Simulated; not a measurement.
# 17O NMR of the central transition in Ba₃V₂O₈

Cell: a computed structure from the Materials Project (it need not be an observed phase) whose atoms were relaxed with PBE, the cell held.

Space group R-3m:H (No. 166); a = 5.8121, c = 21.4869 Å, γ = 120.00°.

| site | Wyckoff | site symmetry | x | y | z |
| --- | --- | --- | --- | --- | --- |
| Ba1 | 6c | 3m | 0.0000 | 0.0000 | 0.2057 |
| Ba3 | 3a | -3m | 0.0000 | 0.0000 | 0.0000 |
| V | 6c | 3m | 0.0000 | 0.0000 | 0.5931 |
| O6 | 6c | 3m | 0.0000 | 0.0000 | 0.6726 |
| O8 | 18h | .m | 0.6771 | 0.8386 | 0.5660 |

One atom of each set is listed; the run and its k-mesh use a cell of 13 atoms with edges of 7.91, 7.91, 7.91 Å.

The numbers come from a DFT calculation (r2SCAN, plane waves and PAW, scalar-relativistic, 500 eV cutoff, Γ-centred 4×4×4 k-points, Fermi–Dirac smearing 0.02 eV).

17O has I = 5/2 and Q = -25.58 mb (Pyykkö 2018); at 16.4 T its Larmor frequency is ν₀ = 94.7 MHz. Only the quadrupole interaction is simulated: positions count from each site's isotropic chemical shift, and J coupling is left out, as are shift anisotropy and dipolar coupling, which fast spinning averages.

Problem. Give C_Q, η, the quadrupolar product P_Q = |C_Q|(1 + η²/3)^½, the second-order isotropic shift and the breadth of the pattern (fast magic-angle spinning) for each O site.

Solution. 

```tsv
site	first shell	C_Q (MHz)	η	P_Q (MHz)	δ_QIS (ppm)	breadth (kHz)
O6	1 V at 1.71 Å; also 1 Ba at 2.62 Å	-0.505	0.00	0.505	-0.170	0.0346
O8	1 V at 1.73 Å; also 4 Ba at 2.77–2.96 Å	1.17	0.38	1.20	-0.962	0.211
```

δ_QIS = −(ν_Q²/30ν₀²)[I(I+1) − 3/4](1 + η²/3) × 10⁶ ppm with ν_Q = 3|C_Q|/[2I(2I−1)]; it falls as 1/B₀² in ppm, and the breadth as 1/B₀ in kHz.

An axis of threefold or higher order runs through O6, so V_zz lies along it and η is zero.

The largest force is 0.4 eV/Å, so the atoms aren't at the calculated equilibrium and relaxing them would move these values.

Cost: the run behind this (13 atoms in its input) took 49 s (wall time) on one thread of Arm Neoverse V1. Command: `dft run input.yaml --threads 1 --pin off --max-ram 2560MiB --backend cpu --events-out ev --progress --plain --runs-dir out`. The host was shared with other jobs. The program was a development build.
